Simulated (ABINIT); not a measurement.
The system is GaF.

```
CELL_PARAMETERS angstrom
2.88766 0.00000 0.00000
0.00000 2.88766 0.00000
0.00000 0.00000 3.91613
ATOMIC_POSITIONS crystal
Ga 0.00000 0.00000 0.00000
F 0.50000 0.50000 0.50000
```

The cell was built by a generator and needn't be a form met in nature.

* Program: ABINIT 10.8.3 (patched build)
* Task: single point
* Functional: PBE
* Potentials or basis: JTH PAW PBE v2.0
* Cutoff: 626 eV
* k mesh: 9 × 9 × 7
* Occupations: fermi-dirac, width 0.05 eV
* Spin: no spin polarisation

On this cell: pressure -4.0 GPa; largest force under 0.003 eV/Å; band gap on the k mesh 0.32 eV, indirect (least direct gap 1.57 eV).

The same run follows on a disturbed copy (atoms moved at random, drawn with an rms of 0.05 Å):

```
Ga F
1.0
     2.88766    0.00000    0.00000
     0.00000    2.88766    0.00000
     0.00000    0.00000    3.91613
Ga F
1 1
Direct
  0.98601 0.01528 0.01043
  0.50466 0.50872 0.51368
```

Q: What does the disturbed cell give?

A: The energy moves by -0.9 meV/atom; pressure -3.9 GPa; largest force 0.063 eV/Å; band gap on the k mesh 0.32 eV, indirect (least direct gap 1.57 eV).

Forces in eV/Å, atoms in the order of the input:
```
Ga  -0.051  0.019 -0.031
F    0.051 -0.019  0.031
```

Stress tensor (GPa, compression positive):
```
  1.18   0.00  -0.01
  0.00   1.19   0.00
 -0.01   0.00 -14.14
```

Caveats: an odd mesh through Γ misses points on the zone boundary, where band edges often lie.

Time and hardware: of two timed runs behind this (PBE single point; inputs of 2 atoms), the shorter took 19 s of wall time and the longer 83 s, on one thread of Arm Neoverse V2. Launch command: `abinit run.abi > log 2>&1`. The hosts were shared with other jobs.
